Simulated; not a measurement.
Input, command and steps of a relaxation.

```yaml
crystal:
  lattice:
    - [5.8436039491, 0.0, 0.0]
    - [0.0, 5.8436039491, 0.0]
    - [0.0, 0.0, 5.8436039491]
  atoms:
    - { symbol: Cr, position: [0.0, 0.5, 0.5], spin: 3.31 }
    - { symbol: Cr, position: [0.0, 0.5, 0.0], spin: 3.31 }
    - { symbol: Cr, position: [0.5, 0.0, 0.5], spin: 3.31 }
    - { symbol: Cr, position: [0.0, 0.0, 0.5], spin: 3.31 }
    - { symbol: Cr, position: [0.5, 0.0, 0.0], spin: 3.31 }
    - { symbol: Cr, position: [0.5, 0.5, 0.0], spin: 3.31 }
    - { symbol: Cl, position: [0.25, 0.25, 0.25] }
    - { symbol: Cl, position: [0.25, 0.75, 0.75] }
    - { symbol: Cl, position: [0.75, 0.75, 0.25] }
    - { symbol: Cl, position: [0.75, 0.25, 0.75] }
basis:
  ecutwfc: 420
kpoints:
  mp_grid: { grid: [4, 4, 4] }
hamiltonian:
  xc: pbe
scf:
  occupations: { method: gaussian, width: 0.1 }
  lower_state_search: "off"
output:
  forces: true
  stress: true
  eigenvalues: true
  populations: true
magnetization:
  spin_polarized: true
relax:
  adjacent_minimum: "off"
  f_tol: 0.04
  max_steps: 70
  cell: { stress_tol: 0.4 }
```

```bash
dft run input.yaml --threads 1 --pin off --max-ram 2560MiB --backend cpu --events-out ev --progress --plain --runs-dir out
```

Method: DFT PBE, scalar-relativistic, plane waves, PAW.

Of 6 frames 6 are shown, positions in Å and forces in eV/Å; the SCF threshold varies from step to step. Steps run on the plane waves of an earlier cell, with a Pulay correction in the pressure. The basis is chosen afresh for the last frame, the zero of the energies, and at times for earlier ones too; energy and pressure step there, also at an unchanged geometry. The mark taken_back stands on steps that the optimiser undid.

```xyz
10
Lattice="5.8436 0.0000 0.0000 0.0000 5.8436 0.0000 0.0000 0.0000 5.8436" Properties=species:S:1:pos:R:3:forces:R:3 pbc="T T T" step=1 free_energy_over_end_meV_per_atom=35.34 pressure_GPa=-4.11
Cr    0.0000    2.9218    2.9218    0.0000    0.0000    0.0000
Cr    0.0000    2.9218    0.0000    0.0000    0.0000    0.0000
Cr    2.9218    0.0000    2.9218    0.0000    0.0000    0.0000
Cr    0.0000    0.0000    2.9218    0.0000    0.0000    0.0000
Cr    2.9218    0.0000    0.0000    0.0000    0.0000    0.0000
Cr    2.9218    2.9218    0.0000    0.0000    0.0000    0.0000
Cl    1.4609    1.4609    1.4609    0.0000    0.0000    0.0000
Cl    1.4609    4.3827    4.3827    0.0000    0.0000    0.0000
Cl    4.3827    4.3827    1.4609    0.0000    0.0000    0.0000
Cl    4.3827    1.4609    4.3827    0.0000    0.0000    0.0000
10
Lattice="5.7495 0.0000 0.0000 0.0000 5.7495 0.0000 0.0000 0.0000 5.7495" Properties=species:S:1:pos:R:3:forces:R:3 pbc="T T T" step=2 free_energy_over_end_meV_per_atom=12.18 pressure_GPa=-3.16
Cr    0.0000    2.8747    2.8747    0.0000    0.0000    0.0000
Cr    0.0000    2.8747    0.0000    0.0000    0.0000    0.0000
Cr    2.8747    0.0000    2.8747    0.0000    0.0000    0.0000
Cr    0.0000    0.0000    2.8747    0.0000    0.0000    0.0000
Cr    2.8747    0.0000    0.0000    0.0000    0.0000    0.0000
Cr    2.8747    2.8747    0.0000    0.0000    0.0000    0.0000
Cl    1.4374    1.4374    1.4374    0.0000    0.0000    0.0000
Cl    1.4374    4.3121    4.3121    0.0000    0.0000    0.0000
Cl    4.3121    4.3121    1.4374    0.0000    0.0000    0.0000
Cl    4.3121    1.4374    4.3121    0.0000    0.0000    0.0000
10
Lattice="5.4757 0.0000 0.0000 0.0000 5.4757 0.0000 0.0000 0.0000 5.4757" Properties=species:S:1:pos:R:3:forces:R:3 pbc="T T T" step=3 free_energy_over_end_meV_per_atom=17.70 pressure_GPa=4.05 taken_back
Cr    0.0000    2.7379    2.7379    0.0000    0.0000    0.0000
Cr    0.0000    2.7379    0.0000    0.0000    0.0000    0.0000
Cr    2.7379    0.0000    2.7379    0.0000    0.0000    0.0000
Cr    0.0000    0.0000    2.7379    0.0000    0.0000    0.0000
Cr    2.7379    0.0000    0.0000    0.0000    0.0000    0.0000
Cr    2.7379    2.7379    0.0000    0.0000    0.0000    0.0000
Cl    1.3689    1.3689    1.3689    0.0000    0.0000    0.0000
Cl    1.3689    4.1068    4.1068    0.0000    0.0000    0.0000
Cl    4.1068    4.1068    1.3689    0.0000    0.0000    0.0000
Cl    4.1068    1.3689    4.1068    0.0000    0.0000    0.0000
10
Lattice="5.6126 0.0000 0.0000 0.0000 5.6126 0.0000 0.0000 0.0000 5.6126" Properties=species:S:1:pos:R:3:forces:R:3 pbc="T T T" step=4 free_energy_over_end_meV_per_atom=-0.19 pressure_GPa=0.41
Cr    0.0000    2.8063    2.8063    0.0000    0.0000    0.0000
Cr    0.0000    2.8063    0.0000    0.0000    0.0000    0.0000
Cr    2.8063    0.0000    2.8063    0.0000    0.0000    0.0000
Cr    0.0000    0.0000    2.8063    0.0000    0.0000    0.0000
Cr    2.8063    0.0000    0.0000    0.0000    0.0000    0.0000
Cr    2.8063    2.8063    0.0000    0.0000    0.0000    0.0000
Cl    1.4032    1.4032    1.4032    0.0000    0.0000    0.0000
Cl    1.4032    4.2095    4.2095    0.0000    0.0000    0.0000
Cl    4.2095    4.2095    1.4032    0.0000    0.0000    0.0000
Cl    4.2095    1.4032    4.2095    0.0000    0.0000    0.0000
10
Lattice="5.6278 0.0000 0.0000 0.0000 5.6278 0.0000 0.0000 0.0000 5.6278" Properties=species:S:1:pos:R:3:forces:R:3 pbc="T T T" step=5 free_energy_over_end_meV_per_atom=-0.33 pressure_GPa=-0.05
Cr    0.0000    2.8139    2.8139    0.0000    0.0000    0.0000
Cr    0.0000    2.8139    0.0000    0.0000    0.0000    0.0000
Cr    2.8139    0.0000    2.8139    0.0000    0.0000    0.0000
Cr    0.0000    0.0000    2.8139    0.0000    0.0000    0.0000
Cr    2.8139    0.0000    0.0000    0.0000    0.0000    0.0000
Cr    2.8139    2.8139    0.0000    0.0000    0.0000    0.0000
Cl    1.4070    1.4070    1.4070    0.0000    0.0000    0.0000
Cl    1.4070    4.2209    4.2209    0.0000    0.0000    0.0000
Cl    4.2209    4.2209    1.4070    0.0000    0.0000    0.0000
Cl    4.2209    1.4070    4.2209    0.0000    0.0000    0.0000
10
Lattice="5.6278 0.0000 0.0000 0.0000 5.6278 0.0000 0.0000 0.0000 5.6278" Properties=species:S:1:pos:R:3:forces:R:3 pbc="T T T" step=6 free_energy_over_end_meV_per_atom=0.00 pressure_GPa=-0.04
Cr    0.0000    2.8139    2.8139    0.0000    0.0000    0.0000
Cr    0.0000    2.8139    0.0000    0.0000    0.0000    0.0000
Cr    2.8139    0.0000    2.8139    0.0000    0.0000    0.0000
Cr    0.0000    0.0000    2.8139    0.0000    0.0000    0.0000
Cr    2.8139    0.0000    0.0000    0.0000    0.0000    0.0000
Cr    2.8139    2.8139    0.0000    0.0000    0.0000    0.0000
Cl    1.4070    1.4070    1.4070    0.0000    0.0000    0.0000
Cl    1.4070    4.2209    4.2209    0.0000    0.0000    0.0000
Cl    4.2209    4.2209    1.4070    0.0000    0.0000    0.0000
Cl    4.2209    1.4070    4.2209    0.0000    0.0000    0.0000
```

The start puts this composition into another compound's structure type, which needn't suit it. At the end the space group is Pn-3m (tolerance 0.05 Å).

Time: 2.4 min on 1 thread of Arm Neoverse V2, on a shared host, peak memory 0.62 GiB.

The k mesh is coarse. Moments started parallel, and an antiferromagnetic order may lie lower.